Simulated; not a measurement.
input.yaml

```yaml
crystal:
  lattice:
    - [-1.871884318, 1.871884318, 1.871884318]
    - [1.871884318, -1.871884318, 1.871884318]
    - [1.871884318, 1.871884318, -1.871884318]
  atoms:
    - { symbol: Lu, position: [0.0, 0.0, 0.0] }
hamiltonian:
  xc: lda
  pseudopotentials:
    kind: paw_fr
    paw:
      Lu: "pseudopotentials/Lu.paw"
basis:
  ecutwfc: 420
  fft_grid_basis: typed
kpoints:
  mp_grid: { grid: [12, 12, 12], shift: [0, 0, 0] }
magnetization:
  noncollinear: true
  spin_orbit: true
scf:
  occupations: { method: fermi_dirac, width: 0.1 }
output:
  write_density: true
  write_potential: true
  elf: true
  volumetric_format: npy
```

and its output:

```
Warning: the record states the generating functional pbe (its physics header spells it `PBE`), which answers neither for hamiltonian.xc's functional nor for the lda family's — results may be inconsistent (PPs are generated against a specific XC)
Engine: dft, aarch64-unknown-linux-gnu
Pseudopotentials: kind: paw_fr
Pseudopotential: Lu, paw_fr, valence charge 25, recommended cutoff 420 eV (normal) 
Functional definition: SPW92
  exchange = slater_x
  correlation = pw_c
non-collinear run that drives no moment, with spin-orbit: no starting moment large enough to seed its density (crystal.atoms[].spin), no starting occupations that ask for one, no magnetisation constraint and no magnetic field, so the semilocal B_xc is pinned to zero
Crystal: 1 atoms, lattice volume = 26.236 Å³
Basis set: ecut = 420 eV, 531 PW (Γ)
Bands: 34, of which v1, the nominal top of the filled ones, is band 25 counted from 1 (24 counted from 0)
Symmetry: 48 space group operations + 48 with time reversal
Magnetic group: BNS 229.141 (UNI 1643), of the structure as read, at distance tolerance 3.0e-5 Å
k-points: 72 of 1728
Projection manifold: j_resolved (fully-relativistic pseudo-atomic orbitals)
Non-local potential: Lu, projectors of the file, l = 0: 3, l = 1: 4, l = 2: 4, l = 3: 6
PAW form: soft (Blöchl's): semilocal exchange-correlation on the pseudo side does not see the compensation charge
PAW frozen core: Lu, regenerated for the run's functional, and the local potential with it (the file was generated under x = pbe(κ = 0.804, μ = 0.2195149727645171), c = pbe(β = 0.06672455060314922))
PAW one-centre angular grid: Lu, 590 points (default); XC on 64 Gauss nodes
Initial density: superposition of atomic densities (chi_scale 0.1, normalization cell)
Initial wavefunctions: pseudopotential atomic-orbital guess
Functional: x = slater, c = lda
SCF iter   1: F=—  HF=-14509.324867 eV  |F-HF|=—  |Δ(HF+E_count)|=         —  Δρ=2.04e-2  dr2=1.45e-1  dr2_m=0.00e0 (ungated)  ethr=3.10e-3  |M|=0.00e0 ∫|m|=0.00e0 μB  |m|>n=0.0e0 m-floor=0.0e0 τ_xc=0.0e0  β_m=0.30  ⟨swp⟩=7.7  Hψ=7146  notcnv=0  defer=18
spin=Noncollinear: Kerker preconditioning applied to the charge; magnetization (m_x, m_y, m_z) channels mix plain (no charge-response kernel on spin).
SCF iter   2: F=—  HF=-14509.298933 eV  |F-HF|=—  |Δ(HF+E_count)|=   2.59e-2  Δρ=1.43e-2  dr2=7.68e-2  dr2_m=0.00e0 (ungated)  ethr=5.78e-4  |M|=0.00e0 ∫|m|=0.00e0 μB  |m|>n=0.0e0 m-floor=0.0e0 τ_xc=0.0e0  β_m=0.50  ⟨swp⟩=3.3  Hψ=2689  notcnv=0  defer=126
SCF iter   3: F=—  HF=-14509.279720 eV  |F-HF|=—  |Δ(HF+E_count)|=   1.92e-2  Δρ=8.97e-3  dr2=3.08e-2  dr2_m=0.00e0 (ungated)  ethr=3.07e-4  |M|=0.00e0 ∫|m|=0.00e0 μB  |m|>n=0.0e0 m-floor=0.0e0 τ_xc=0.0e0  β_m=0.47  ⟨swp⟩=2.1  Hψ=1891  notcnv=0  defer=126
SCF iter   4: F=—  HF=-14509.269771 eV  |F-HF|=—  |Δ(HF+E_count)|=   9.95e-3  Δρ=3.55e-3  dr2=1.72e-3  dr2_m=0.00e0 (ungated)  ethr=1.23e-4  |M|=0.00e0 ∫|m|=0.00e0 μB  |m|>n=0.0e0 m-floor=0.0e0 τ_xc=0.0e0  β_m=0.63  ⟨swp⟩=2.6  Hψ=2465  notcnv=0  defer=126
SCF iter   5: F=—  HF=-14509.271198 eV  |F-HF|=—  |Δ(HF+E_count)|=   1.43e-3  Δρ=2.19e-3  dr2=1.70e-3  dr2_m=0.00e0 (ungated)  ethr=6.90e-6  |M|=0.00e0 ∫|m|=0.00e0 μB  |m|>n=0.0e0 m-floor=0.0e0 τ_xc=0.0e0  β_m=0.64  ⟨swp⟩=2.8  Hψ=2485  notcnv=0  defer=126
SCF iter   6: F=—  HF=-14509.270700 eV  |F-HF|=—  |Δ(HF+E_count)|=   4.98e-4  Δρ=6.27e-4  dr2=1.29e-4  dr2_m=0.00e0 (ungated)  ethr=6.82e-6  |M|=0.00e0 ∫|m|=0.00e0 μB  |m|>n=0.0e0 m-floor=0.0e0 τ_xc=0.0e0  β_m=0.82  ⟨swp⟩=2.2  Hψ=1693  notcnv=0  defer=126
SCF iter   7: F=—  HF=-14509.270699 eV  |F-HF|=—  |Δ(HF+E_count)|=   4.14e-7  Δρ=7.66e-5  dr2=7.47e-7  dr2_m=0.00e0 (ungated)  ethr=5.17e-7  |M|=0.00e0 ∫|m|=0.00e0 μB  |m|>n=0.0e0 m-floor=0.0e0 τ_xc=0.0e0  β_m=0.91  ⟨swp⟩=2.2  Hψ=2127  notcnv=0  defer=126
SCF iter   8: F=—  HF=-14509.270700 eV  |F-HF|=—  |Δ(HF+E_count)|=   4.21e-7  Δρ=3.16e-5  dr2=1.72e-7  dr2_m=0.00e0 (ungated)  ethr=4.00e-10  |M|=0.00e0 ∫|m|=0.00e0 μB  |m|>n=0.0e0 m-floor=0.0e0 τ_xc=0.0e0  β_m=0.96  ⟨swp⟩=11.9  Hψ=7440  notcnv=0
SCF iter   9: F=-14509.270700 eV  HF=-14509.270700 eV  |F-HF|=2.94e-9  |Δ(HF+E_count)|=   4.62e-8  Δρ=4.35e-6  dr2=4.81e-9  dr2_m=0.00e0 (ungated)  ethr=4.00e-10  |M|=0.00e0 ∫|m|=0.00e0 μB  |m|>n=0.0e0 m-floor=0.0e0 τ_xc=0.0e0  ⟨swp⟩=4.2  Hψ=3834  notcnv=0
SCF 1 converged in 9 iterations: F = -14509.270700 eV  dr2 = 4.81e-9
SCF converged after 9 iterations
Magnetization: |M| = 0.0000 μB,  M = (+0.0000, +0.0000, +0.0000) μB
Absolute magnetization: 0.0000 μB (∫|m|)
  site 0: m = (+0.0000, +0.0000, +0.0000) μB, |m| = 0.0000 μB  (R = 1.34 Å)
Free energy (F): -14509.270700 eV
Harris-Foulkes:  -14509.270700 eV  (|F-HF|=2.94e-9)
Internal energy: -14509.207696 eV  (E = F + TS)
E sigma→0 (E₀):  -14509.239198 eV
Entropy (-TS):   -0.063003 eV (-63.003 meV/atom)
Fermi energy:    15.235585 eV
--- Per-component energies (eV) ---
  E_band       = 32.217849
  E_kinetic    = 421.387182
  E_local      = -6491.088303  (includes V_loc(G=0)·N_el)
  E_nonlocal   = 587.473649
  E_hartree    = 2714.911023
  E_xc         = -216.395104
  E_vxc        = -257.985111  (∫ρ·V_xc dr)
  E_paw        = -7153.579535  (= ΣΔE_a)
  E_vpaw       = 342.614712  (= ΣTr[D̂ρ^β])
  E_aug_tail   = 0.000027  (compensation charges beyond the density's cutoff)
  E_ewald      = -4374.241288
  E_core_change = 2.324652  (= ΣΔE_core)
  E_smearing   = -0.063003  (= −TS)
  E_closure    = 0.000000  (closes the sum)
  Σ components = -14509.270700   (vs F -14509.270700, Δ=0.00e0)
--- Band table (eV; the first three rows and the last of 72) ---
  k-point 0: bands = ["-40.8119", "-40.8119", "-16.3515", "-16.3515", "-9.2816", "-9.2816", "-9.2816", "-9.2816", "8.8241", "8.8241", "9.4960", "9.4960", "9.5111", "9.5111", "9.5111", "9.5111", "11.0020", "11.0020", "11.0020", "11.0020", "11.0503", "11.0503", "11.0882", "11.0882", "17.2588", "17.2588", "17.2588", "17.2588", "17.5270", "17.5270", "19.9066", "19.9066", "19.9066", "19.9066"]
  k-point 1: bands = ["-40.8084", "-40.8084", "-16.3647", "-16.3647", "-9.3280", "-9.3280", "-9.2906", "-9.2906", "9.0531", "9.0531", "9.4957", "9.4957", "9.5106", "9.5106", "9.5113", "9.5113", "11.0016", "11.0016", "11.0046", "11.0046", "11.0465", "11.0465", "11.0847", "11.0847", "17.1351", "17.1351", "17.2535", "17.2535", "17.6392", "17.6392", "19.6430", "19.6430", "19.9073", "19.9073"]
  k-point 2: bands = ["-40.7987", "-40.7987", "-16.4007", "-16.4007", "-9.4516", "-9.4516", "-9.3148", "-9.3148", "9.4953", "9.4953", "9.5098", "9.5098", "9.5116", "9.5116", "9.7004", "9.7004", "11.0013", "11.0013", "11.0109", "11.0109", "11.0395", "11.0395", "11.0760", "11.0760", "16.7480", "16.7480", "16.8880", "16.8880", "18.2871", "18.2871", "19.3445", "19.3445", "19.9435", "19.9435"]
  k-point 71: bands = ["-40.7190", "-40.7190", "-16.6597", "-16.6597", "-9.8811", "-9.8811", "-9.8811", "-9.8811", "9.4969", "9.4969", "9.5163", "9.5163", "9.5163", "9.5163", "11.0047", "11.0047", "11.0080", "11.0080", "11.0676", "11.0676", "11.0676", "11.0676", "13.4006", "13.4006", "13.4006", "13.4006", "20.6058", "20.6058", "22.1600", "22.1600", "22.1600", "22.1600", "22.2578", "22.2578"]
```

Command:

```sh
dft run input.yaml --threads 2 --pin off --max-ram 5120MiB --backend cpu --events-out ev --progress --plain --runs-dir out
```

On 2 threads of Arm Neoverse V1 (shared host) this took about 9.7 s of wall time and 18 s of CPU time.
